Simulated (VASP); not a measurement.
# CaSe in VASP: work function with PBE

Aim: the work function of CaSe with PBE.

Program: VASP 6.6.1. These are calculated values, not measurements. Logs are shortened: lines on timing, memory, paths and dates and some standing lists are left out, and cuts for length are marked.

### Step 1. The structure

The cell holds a slab with vacuum, 12 atoms: a = 4.218 Å, b = 4.218 Å, c = 28.913 Å, α = 90.00°, β = 90.00°, γ = 90.00°.

The cell was built by a generator and needn't be a form met in nature.

### Step 2. Work function, PBE

INCAR reads:

```
SYSTEM = CaSe
ALGO = Fast
DIPOL = 0.5 0.5 0.500
EDIFF = 1E-6
ENCUT = 520
GGA = PE
IDIPOL = 3
ISIF = 2
ISMEAR = 0
KPAR = 4
LASPH = .TRUE.
LCHARG = .TRUE.
LDIPOL = .TRUE.
LREAL = .FALSE.
LVACPOTAV = .TRUE.
LVHAR = .TRUE.
LWAVE = .FALSE.
NELM = 60
PREC = Accurate
SIGMA = 0.03
```

KPOINTS reads:

```
k-points
0
G
  6 6 1
  0 0 0
```

POSCAR reads:

```
CaSe
1.0
    4.2181464700      0.0000000000      0.0000000000
    0.0000000000      4.2181464700      0.0000000000
    0.0000000000      0.0000000000     28.9134000000
Ca Se
6 6
Direct
    0.0000000000      0.0000000000      0.2421022800
    0.5000000000      0.5000000000      0.3452613700
    1.0000000000      1.0000000000      0.4484204600
    0.5000000000      0.5000000000      0.5515795400
    1.0000000000      1.0000000000      0.6547386300
    0.5000000000      0.5000000000      0.7578977200
    0.5000000000      0.5000000000      0.2421022800
    0.0000000000      1.0000000000      0.3452613700
    0.5000000000      0.5000000000      0.4484204600
    0.0000000000      1.0000000000      0.5515795400
    0.5000000000      0.5000000000      0.6547386300
    0.0000000000      1.0000000000      0.7578977200
```

Potentials or basis: VASP PAW PBE potentials, release 64 (Ca_sv, Se).

Launch:

```sh
$ cat potpaw_PBE.64/Ca_sv/POTCAR potpaw_PBE.64/Se/POTCAR > POTCAR
$ mpirun -np 4 vasp_std > vasp.out
```

OUTCAR:

```text
SYSTEM = CaSe
   EDIFF = 1E-6
   ENCUT = 520
   GGA = PE
   ISIF = 2
   ISMEAR = 0
   LASPH = .TRUE.
   LREAL = .FALSE.
   NELM = 60
   PREC = Accurate

 ion  position               nearest neighbor table
   1  0.000  0.000  0.242-   7 2.98   7 2.98   7 2.98   7 2.98   8 2.98
   2  0.500  0.500  0.345-   8 2.98   8 2.98   8 2.98   8 2.98   9 2.98   7 2.98
   3  0.000  0.000  0.448-  10 2.98   9 2.98   9 2.98   9 2.98   9 2.98   8 2.98
   4  0.500  0.500  0.552-   9 2.98  10 2.98  10 2.98  10 2.98  10 2.98  11 2.98
   5  0.000  0.000  0.655-  11 2.98  11 2.98  11 2.98  11 2.98  10 2.98  12 2.98
   6  0.500  0.500  0.758-  12 2.98  12 2.98  12 2.98  12 2.98  11 2.98
   7  0.500  0.500  0.242-   1 2.98   1 2.98   1 2.98   1 2.98   2 2.98
   8  0.000  0.000  0.345-   2 2.98   2 2.98   2 2.98   2 2.98   3 2.98   1 2.98
   9  0.500  0.500  0.448-   4 2.98   3 2.98   3 2.98   3 2.98   3 2.98   2 2.98
  10  0.000  0.000  0.552-   3 2.98   4 2.98   4 2.98   4 2.98   4 2.98   5 2.98
  11  0.500  0.500  0.655-   5 2.98   5 2.98   5 2.98   5 2.98   4 2.98   6 2.98
  12  0.000  0.000  0.758-   6 2.98   6 2.98   6 2.98   6 2.98   5 2.98

  LATTYP: Found a simple tetragonal cell.
 ALAT       =     4.2181464700
 C/A-ratio  =     6.8545272682

  Lattice vectors:

 A1 = (   4.2181464700,   0.0000000000,   0.0000000000)
 A2 = (   0.0000000000,   4.2181464700,   0.0000000000)
 A3 = (   0.0000000000,   0.0000000000,  28.9134000000)

Analysis of symmetry for initial positions (statically):
=====================================================================
 Subroutine PRICEL returns:
 Original cell was already a primitive cell.

 Routine SETGRP: Setting up the symmetry group for a
 simple tetragonal supercell.

 Subroutine GETGRP returns: Found 16 space group operations
 (whereof  8 operations were pure point group operations)
 out of a pool of 16 trial point group operations.

The static configuration has the point symmetry C_4v.
 The point group associated with its full space group is D_4h.

Analysis of symmetry for dynamics (positions and initial velocities):
=====================================================================
 Subroutine PRICEL returns:
 Original cell was already a primitive cell.

 Routine SETGRP: Setting up the symmetry group for a
 simple tetragonal supercell.

 Subroutine GETGRP returns: Found 16 space group operations
 (whereof  8 operations were pure point group operations)
 out of a pool of 16 trial point group operations.

The dynamic configuration has the point symmetry C_4v.
 The point group associated with its full space group is D_4h.

 Subroutine INISYM returns: Found 16 space group operations
 (whereof  8 operations are pure point group operations),
 and found     1 'primitive' translations

----------------------------------------------------------------------------------------

                                     Primitive cell

  volume of cell :     514.4492

  direct lattice vectors                    reciprocal lattice vectors
     4.218146470  0.000000000  0.000000000     0.237070952  0.000000000  0.000000000
     0.000000000  4.218146470  0.000000000     0.000000000  0.237070952  0.000000000
     0.000000000  0.000000000 28.913400000     0.000000000  0.000000000  0.034586040

  length of vectors
     4.218146470  4.218146470 28.913400000     0.237070952  0.237070952  0.034586040

  position of ions in fractional coordinates (direct lattice)
     0.000000000  0.000000000  0.242102280
     0.500000000  0.500000000  0.345261370
     0.000000000  0.000000000  0.448420460
     0.500000000  0.500000000  0.551579540
     0.000000000  0.000000000  0.654738630
     0.500000000  0.500000000  0.757897720
     0.500000000  0.500000000  0.242102280
     0.000000000  0.000000000  0.345261370
     0.500000000  0.500000000  0.448420460
     0.000000000  0.000000000  0.551579540
     0.500000000  0.500000000  0.654738630
     0.000000000  0.000000000  0.757897720

  ion indices of the primitive-cell ions
   primitive index   ion index
                 1           1
                 2           2
                 3           3
                 4           4
                 5           5
                 6           6
                 7           7
                 8           8
                 9           9
                10          10
                11          11
                12          12

----------------------------------------------------------------------------------------

 KPOINTS: k-points

Automatic generation of k-mesh.
 Grid dimensions read from file:
 generate k-points for:    6    6    1

 Generating k-lattice:

  Cartesian coordinates                     Fractional coordinates (reciprocal lattice)
     0.039511825  0.000000000  0.000000000     0.166666667  0.000000000  0.000000000
     0.000000000  0.039511825  0.000000000     0.000000000  0.166666667  0.000000000
     0.000000000  0.000000000  0.034586040     0.000000000  0.000000000  1.000000000

  Length of vectors
     0.039511825  0.039511825  0.034586040

  Shift w.r.t. Gamma in fractional coordinates (k-lattice)
     0.000000000  0.000000000  0.000000000

 Subroutine IBZKPT returns following result:
 ===========================================

 Found     10 irreducible k-points:

 Following reciprocal coordinates:
            Coordinates               Weight
  0.000000  0.000000  0.000000      1.000000
  0.166667  0.000000  0.000000      4.000000
  0.333333  0.000000  0.000000      4.000000
  0.500000  0.000000  0.000000      2.000000
  0.166667  0.166667  0.000000      4.000000
  0.333333  0.166667  0.000000      8.000000
  0.500000  0.166667  0.000000      4.000000
  0.333333  0.333333  0.000000      4.000000
  0.500000  0.333333  0.000000      4.000000
  0.500000  0.500000  0.000000      1.000000
   k-points           NKPTS =     10   k-points in BZ     NKDIM =     10   number of bands    NBANDS=     57
   number of dos      NEDOS =    301   number of ions     NIONS =     12
   total plane-waves  NPLWV = 221184
   dimension x,y,z NGX =    32 NGY =   32 NGZ =  216
   dimension x,y,z NGXF=    64 NGYF=   64 NGZF=  432
   ions per type =               6   6
   NGX,Y,Z   is equivalent  to a cutoff of  12.61, 12.61, 12.42 a.u.
   NGXF,Y,Z  is equivalent  to a cutoff of  25.22, 25.22, 24.84 a.u.
 SYSTEM =  CaSe
   PREC   = accura    normal or accurate (medium, high low for compatibility)
   ISTART =      0    job   : 0-new  1-cont  2-samecut
   ICHARG =      2    charge: 1-file 2-atom 10-const
   ISPIN  =      1    spin polarized calculation?
   LNONCOLLINEAR =      F non collinear calculations
   LSORBIT =      F    spin-orbit coupling
   LASPH  =      T    aspherical Exc in radial PAW
   ENCUT  =  520.0 eV  38.22 Ry    6.18 a.u.   7.84  7.84 53.76*2*pi/ulx,y,z
   NELM   =     60;   NELMIN=  2; NELMDL= -5     # of ELM steps
   EDIFF  = 0.1E-05   stopping-criterion for ELM
   LREAL  =      F    real-space projection
   EDIFFG = 0.1E-04   stopping-criterion for IOM
   NSW    =      0    number of steps for IOM
   IBRION =     -1    ionic relax: 0-MD 1-quasi-New 2-CG
   NFREE  =      0    steps in history (QN), initial steepest desc. (CG)
   ISIF   =      2    stress and relaxation
   ISYM   =      2    0-nonsym 1-usesym 2-fastsym
   POTIM  = 0.5000    time-step for ionic-motion
   TEBEG  =    0.0;   TEEND  =   0.0 temperature during run
   PSTRESS=    0.0 pullay stress
   NELECT =      96.0000    total number of electrons
   NUPDOWN=      -1.0000    fix difference up-down
   EMIN   =  10.00;   EMAX   =-10.00  energy-range for DOS
   EFERMI =   0.00;   METHOD = LEGACY
   ISMEAR =     0;   SIGMA  =   0.03  broadening in eV -4-tet -1-fermi 0-gaus
   EFERMI_NEDOS =   21; number of points for ismear=-14 and -15
   IALGO  =     68    algorithm
   IMIX   =      4    mixing-type and parameters
     AMIX     =   0.40;   BMIX     =  1.00
     AMIX_MAG =   1.60;   BMIX_MAG =  1.00
  volume/ion in A,a.u.               =      42.87       289.31
  Fermi-wavevector in a.u.,A,eV,Ry     =   0.935516  1.767868 11.907678  0.875190
  Thomas-Fermi vector in A             =   2.062431
   LORBIT       =      0    0 simple, 1 ext, 2 COOP (PROOUT), +10 PAW based schemes
   GGA     = PE    functional components
   LHFCALC =     F    Hartree Fock is set to
   AEXX    =    0.0000 exact exchange contribution
   IVDW    =     0    specifies the selected vdW correction
   LEPSILON=     F    determine dielectric tensor
   LRPA    =     F    only Hartree local field effects (RPA)
 non-spin polarized calculation
 RMM-DIIS sequential band-by-band and
 Gauss-broadening in eV      SIGMA  =   0.03
  energy-cutoff  :      520.00
  volume of cell :      514.45
 maximum number of plane-waves:     13910
 NGX is ok and might be reduce to    32
   NGX = 15   NGY = 15   NGZ =107

 dipolmoment           0.000000      0.000000      0.000000 electrons x Angstroem

 number of electron      95.9999982 magnetization

 dipolmoment           0.000000      0.000000     -0.000000 electrons x Angstroem

 Free energy of the ion-electron system (eV)
  ---------------------------------------------------
  ext. energy  EPLUGINS =         0.00000000
  ---------------------------------------------------
  free energy    TOTEN  =       -56.04618762 eV

  energy without entropy =      -56.04618762  energy(sigma->0) =      -56.04618762

 E-fermi :  -0.0596     XC(G=0):  -6.0467

 val. band max:       -0.2413447494   @ k =   0.0000   0.0000   0.0000
 cond. band min:       1.9399370662   @ k =   0.0000   0.0000   0.0000
 fundamental gap:      2.1812818155
 Fermi energy:        -0.0596317195

 k-point     1 :       0.0000    0.0000    0.0000
  band No.  band energies     occupation
      1     -40.4973      2.00000
      2     -40.4973      2.00000
      3     -40.0270      2.00000
      4     -40.0232      2.00000
      5     -39.9608      2.00000
      6     -39.9608      2.00000
[... 49 lines left out ...]
     56       3.5862      0.00000
     57       3.6318      0.00000

 k-point     2 :       0.1667    0.0000    0.0000
  band No.  band energies     occupation
      1     -40.4968      2.00000
      2     -40.4968      2.00000
      3     -40.0263      2.00000
      4     -40.0229      2.00000
      5     -39.9603      2.00000
      6     -39.9603      2.00000
[... 49 lines left out ...]
     56       3.6241      0.00000
     57       3.7985      0.00000

 k-point     3 :       0.3333    0.0000    0.0000
  band No.  band energies     occupation
      1     -40.4959      2.00000
      2     -40.4959      2.00000
      3     -40.0246      2.00000
      4     -40.0226      2.00000
      5     -39.9593      2.00000
      6     -39.9593      2.00000
[... 354 lines left out ...]
      1     -40.4940      2.00000
      2     -40.4940      2.00000
      3     -40.0216      2.00000
      4     -40.0216      2.00000
      5     -39.9574      2.00000
      6     -39.9574      2.00000
[... 49 lines left out ...]
     56       4.3031      0.00000
     57       4.3852      0.00000

 k-point    10 :       0.5000    0.5000    0.0000
  band No.  band energies     occupation
      1     -40.4935      2.00000
      2     -40.4935      2.00000
      3     -40.0212      2.00000
      4     -40.0212      2.00000
      5     -39.9569      2.00000
      6     -39.9569      2.00000
[... 49 lines left out ...]
     56       4.2690      0.00000
     57       4.7166      0.00000

------------------------ aborting loop because EDIFF is reached ----------------------------------------

  FORCE on cell =-STRESS in cart. coord.  units (eV):
  Direction    XX          YY          ZZ          XY          YZ          ZX
  --------------------------------------------------------------------------------------
  -------------------------------------------------------------------------------------
  Total       -2.2663583     -2.2663583     -0.6512145      0.0000000     -0.0000000      0.0000000
  in kB       -7.0582442     -7.0582442     -2.0281131      0.0000000     -0.0000000      0.0000000
  external PRESSURE =      -5.3815338 kB  Pullay stress =       0.0000000 kB

 VOLUME and BASIS-vectors are now :
 -----------------------------------------------------------------------------
  energy-cutoff  :      520.00
  volume of cell :      514.45
      direct lattice vectors                 reciprocal lattice vectors
     4.218146470  0.000000000  0.000000000     0.237070952  0.000000000  0.000000000
     0.000000000  4.218146470  0.000000000     0.000000000  0.237070952  0.000000000
     0.000000000  0.000000000 28.913400000     0.000000000  0.000000000  0.034586040

 POSITION                                       TOTAL-FORCE (eV/Angst)
 -----------------------------------------------------------------------------------
      0.00000      0.00000      7.00000         0.000000     -0.000000      0.423695
      2.10907      2.10907      9.98268         0.000000      0.000000     -0.035613
      0.00000      0.00000     12.96536         0.000000     -0.000000      0.002602
      2.10907      2.10907     15.94804         0.000000      0.000000     -0.002602
      0.00000      0.00000     18.93072         0.000000     -0.000000      0.035613
      2.10907      2.10907     21.91340        -0.000000      0.000000     -0.423695
      2.10907      2.10907      7.00000        -0.000000     -0.000000     -0.313316
      0.00000      0.00000      9.98268         0.000000     -0.000000     -0.079778
      2.10907      2.10907     12.96536         0.000000     -0.000000      0.006242
      0.00000      0.00000     15.94804         0.000000      0.000000     -0.006242
      2.10907      2.10907     18.93072         0.000000      0.000000      0.079778
      0.00000      0.00000     21.91340         0.000000     -0.000000      0.313316
 -----------------------------------------------------------------------------------
    total drift:                                0.000000     -0.000000      0.000000

  FREE ENERGIE OF THE ION-ELECTRON SYSTEM (eV)
  ---------------------------------------------------
  free  energy   TOTEN  =       -56.0461876164 eV

  energy  without entropy=      -56.0461876164  energy(sigma->0) =      -56.04618762

 vacuum level on the upper side and lower side of the slab         4.100         4.100
```

Run time: 4.5 min. Hardware: 4 MPI ranks of Intel Xeon Platinum 8488C (Sapphire Rapids), shared host; peak memory 0.61 GiB.

Results:

| Item | Value |
| --- | --- |
| Free energy | -56.0462 eV |
| Largest force | 0.424 eV/Å |
| Band gap on the k mesh | 2.18 eV, direct |
| Ionisation potential of the upper face | 4.34 eV |

Forces in eV/Å, atoms in the order of the input:
```
Ca   0.000  0.000  0.424
Ca   0.000  0.000 -0.036
Ca   0.000  0.000  0.003
Ca   0.000  0.000 -0.003
Ca   0.000  0.000  0.036
Ca   0.000  0.000 -0.424
Se   0.000  0.000 -0.313
Se   0.000  0.000 -0.080
Se   0.000  0.000  0.006
Se   0.000  0.000 -0.006
Se   0.000  0.000  0.080
Se   0.000  0.000  0.313
```

Levels at points of the mesh, in eV from the valence-band top:
```
           k point  band 45  band 46  band 47  band 48  band 49  band 50  band 51  band 52
(0.00, 0.00, 0.00)    -0.14    -0.14     0.00     0.00     2.18     2.33     2.57     2.77
(0.50, 0.00, 0.00)    -0.98    -0.98    -0.98    -0.98     3.77     3.77     4.46     4.47
(0.50, 0.50, 0.00)    -0.98    -0.98    -0.64    -0.64     2.33     2.33     2.86     2.86
```
